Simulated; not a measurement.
Input and command of a plane-wave DFT calculation:

```yaml
crystal:
  lattice:
    - [5.6734205757, 0.0, 0.0]
    - [0.0, 5.6734205757, 0.0]
    - [0.0, 0.0, 5.6734205757]
  atoms:
    - { symbol: Ni, position: [0.0, 0.0, 0.0], spin: 0.75 }
    - { symbol: Ni, position: [0.5, 0.5, 0.5], spin: 0.75 }
    - { symbol: Se, position: [0.0, 0.5, 0.25] }
    - { symbol: Se, position: [0.0, 0.5, 0.75] }
    - { symbol: Se, position: [0.25, 0.0, 0.5] }
    - { symbol: Se, position: [0.75, 0.0, 0.5] }
    - { symbol: Se, position: [0.5, 0.75, 0.0] }
    - { symbol: Se, position: [0.5, 0.25, 0.0] }
basis:
  ecutwfc: 420
kpoints:
  mp_grid: { grid: [4, 4, 4] }
hamiltonian:
  xc: pbe
scf:
  occupations: { method: gaussian, width: 0.1 }
  lower_state_search: "off"
output:
  forces: true
  stress: true
  eigenvalues: true
  populations: true
magnetization:
  spin_polarized: true
relax:
  adjacent_minimum: "off"
  f_tol: 0.04
  max_steps: 70
  cell: { stress_tol: 0.4 }
```

```bash
dft run input.yaml --threads 1 --pin off --max-ram 2560MiB --backend cpu --events-out ev --progress --plain --runs-dir out
```

Processor: AMD EPYC 7B13 (Zen 3), 1 thread, on a host shared with other jobs.

**Question.** Estimate time, memory and problem size.

**Answer.** About 2.6 min on 1 thread of AMD EPYC 7B13 (Zen 3), on a shared host, peak memory 0.68 GiB. It solves 81 bands at 10 k points (the mesh reduced by the symmetry that the task leaves, which can be less than the crystal's) with about 2897 plane waves (on the last cell), in 106 SCF iterations over 6 ionic steps.
